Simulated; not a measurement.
KCdCl3 (cubic perovskite), relaxed with r2SCAN. It is cubic, Pm-3m (No. 221); conventional cell a = 5.191 Å, 27.97 Å³ an atom. K has 12 Cl at 3.67 Å; Cd has 6 Cl at 2.60 Å; Cl has 2 Cd at 2.60 Å and 4 K at 3.67 Å.

The axes x, y and z are those of this cell:
```xyz
5
Lattice="5.1909 0.0000 0.0000 0.0000 5.1909 0.0000 0.0000 0.0000 5.1909" Properties=species:S:1:pos:R:3 pbc="T T T"
K     0.0000    0.0000    0.0000
Cd    2.5955    2.5955    2.5955
Cl    2.5955    2.5955    0.0000
Cl    2.5955    0.0000    2.5955
Cl    0.0000    2.5955    2.5955
```

Unstrained: With PBE the valence top lies at R and the conduction bottom at Γ, 1.864 eV higher; the smallest vertical gap, at Γ, is 2.599 eV. With r2SCAN the valence top lies at R and the conduction bottom at Γ, 2.570 eV higher; the smallest vertical gap, at Γ, is 3.318 eV. The HSE06 gap is indirect, 3.227 eV (R to Γ), below the direct gap of 4.042 eV at Γ. Meshes: PBE 6×6×6, r2SCAN 6×6×6, HSE06 4×4×4. Strains are changes of length per length, and xy shears are angles. After each strain the atoms were relaxed again with r2SCAN in this cell and within any symmetry left, so distortions that break it or need a larger cell weren't tested; points keep the names that they have in the unstrained zone. Note: simulated data, non-magnetic, for a generated structure that need not be the stable one.

Question: Estimate what uniaxial +2.0 % along z, other directions held does to the gap.

Answer: PBE: the gap goes from 1.864 to 1.794 eV (-0.070 eV). r2SCAN: the gap goes from 2.570 to 2.494 eV (-0.076 eV). HSE06: the gap goes from 3.227 to 3.147 eV (-0.080 eV). The r2SCAN energy rises by 2.1 meV an atom.

Question: One strain changed the r2SCAN stress by xx +5.04, yy +5.04, zz +0.01 GPa (compression positive) and the gap by -0.112 eV (PBE), -0.120 eV (r2SCAN), -0.102 eV (HSE06). Which kind of strain was it, and roughly how large?

Answer: Epitaxial -5.0 % in the xy plane, free normal strain +3.57 %. The pattern of the stress gives the kind; the size needs the stiffness, so it is an estimate.

Question: One strain changed the r2SCAN stress by xx +5.84, yy +5.84, zz +5.84 GPa (compression positive) and the gap by +0.175 eV (PBE), +0.182 eV (r2SCAN), +0.216 eV (HSE06). Which kind of strain was it, and roughly how large?

Answer: Isotropic -4.0 % on every length. The pattern of the stress gives the kind; the size needs the stiffness, so it is an estimate.

Question: Apply xy shear, engineering strain (angle) +5.0 %. How far does the gap move, against the unstrained cell?

Answer: PBE: the gap goes from 1.864 to 1.824 eV (-0.040 eV). r2SCAN: the gap goes from 2.570 to 2.527 eV (-0.043 eV). HSE06: the gap goes from 3.227 to 3.190 eV (-0.037 eV). The r2SCAN energy rises by 2.5 meV an atom.

The runs are scalar-relativistic, without spin-orbit coupling.

The meshes of the hybrids are coarse, so their gaps aren't converged to the digits shown.

Wall time of the runs with 5 atoms in the input: PBE single point (5 runs), 1.6 to 3.6 s each; r2SCAN single point (5 runs), 3.9 to 8.9 s each; HSE06 single point (5 runs), 35 to 59 s each. They ran on 4 threads of Arm Neoverse V1. Launch command: `dft run input.yaml --threads 4 --pin off --max-ram 4608MiB --backend cpu --events-out ev --progress --plain --runs-dir out`. The times give a sense of scale, and aren't a controlled comparison. The hosts were shared, and the program was a development build.
